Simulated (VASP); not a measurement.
# V: single point with PBE

The system is V.

```
V
1.0
     1.51189   -4.79601    0.00000
     1.51189    4.79601    0.00000
     0.00000    0.00000    4.00124
V
4
Direct
  0.09800 0.90200 0.91000
  0.59800 0.40200 0.59000
  0.90200 0.09800 0.09000
  0.40200 0.59800 0.41000
```

The cell was built by a generator and needn't be a form met in nature.

- Program: VASP 6.6.1
- Task: single point
- Functional: PBE
- Potentials or basis: VASP PAW PBE potentials, release 64 (V_sv)
- Cutoff: 520 eV
- k mesh: 6 × 6 × 4
- Occupations: gaussian, width 0.1 eV
- Spin: collinear spin, typed start
- Starting moments: [2.0, 2.0, 2.0, 2.0] μB

```json
{
  "Pressure": "32.1 GPa",
  "Largest force": "6.902 eV/Å",
  "Band gap on the k mesh": "none (metal or under the smearing width)",
  "Net moment": "0.94 μB per cell",
  "Site moments": "V +0.24 μB",
  "Valence electrons inside the program's atomic spheres": "V 12.27"
}
```

Forces on the atoms (eV/Å):
```
V    0.000 -4.480  5.250
V    0.000 -4.480 -5.250
V    0.000  4.480 -5.250
V    0.000  4.480  5.250
```

Stress tensor (GPa, compression positive):
```
34.02  0.00  0.00
 0.00 26.64  0.00
 0.00  0.00 35.69
```

Levels at points of the mesh, in eV from the Fermi level:
Spin up:
| k point | band 22 | band 23 | band 24 | band 25 | band 26 | band 27 | band 28 | band 29 | band 30 | band 31 |
| --- | --- | --- | --- | --- | --- | --- | --- | --- | --- | --- |
| (0.00, 0.00, 0.00) | -2.55 | -2.16 | -1.09 | -0.90 | 0.00 | 0.46 | 0.70 | 1.13 | 1.48 | 1.62 |
| (0.50, 0.00, 0.00) | -2.27 | -0.47 | -0.47 | -0.21 | -0.21 | 0.67 | 0.67 | 0.94 | 0.94 | 1.52 |
| (0.50, 0.50, 0.00) | -2.67 | -2.15 | -2.13 | -1.07 | -0.09 | 0.28 | 0.36 | 0.82 | 1.00 | 1.47 |
| (0.00, 0.00, 0.50) | -2.11 | -1.39 | -1.39 | -1.15 | -1.15 | -1.15 | -1.15 | -0.06 | -0.06 | 2.82 |
| (0.50, 0.00, 0.50) | -1.30 | -0.91 | -0.91 | 0.21 | 0.21 | 0.21 | 0.21 | 1.02 | 1.02 | 1.47 |
| (0.50, 0.50, 0.50) | -2.65 | -1.45 | -1.45 | -1.16 | -1.16 | -1.16 | -1.16 | 0.50 | 0.50 | 2.59 |
Spin down:
```
           k point  band 23  band 24  band 25  band 26  band 27  band 28
(0.00, 0.00, 0.00)    -1.97    -0.95    -0.73     0.23     0.66     0.85
(0.50, 0.00, 0.00)    -0.23    -0.23     0.02     0.02     0.84     0.84
(0.50, 0.50, 0.00)    -1.95    -1.93    -0.89     0.13     0.50     0.55
(0.00, 0.00, 0.50)    -1.16    -1.16    -0.98    -0.98    -0.90    -0.90
(0.50, 0.00, 0.50)    -0.72    -0.72     0.40     0.40     0.42     0.42
(0.50, 0.50, 0.50)    -1.23    -1.23    -0.98    -0.98    -0.91    -0.91
```

It took 2.8 min on 1 thread of Intel(R) Xeon(R) Platinum 8488C (Sapphire Rapids), with other jobs on the host, peak memory 0.31 GiB.

Caveat: the k mesh is coarse (spacing up to 0.39 Å⁻¹), so the values aren't converged; the pressure on the cell as given is tens of GPa; forces of over 1 eV/Å show positions far from the minimum, so gaps and moduli don't describe the material at rest.
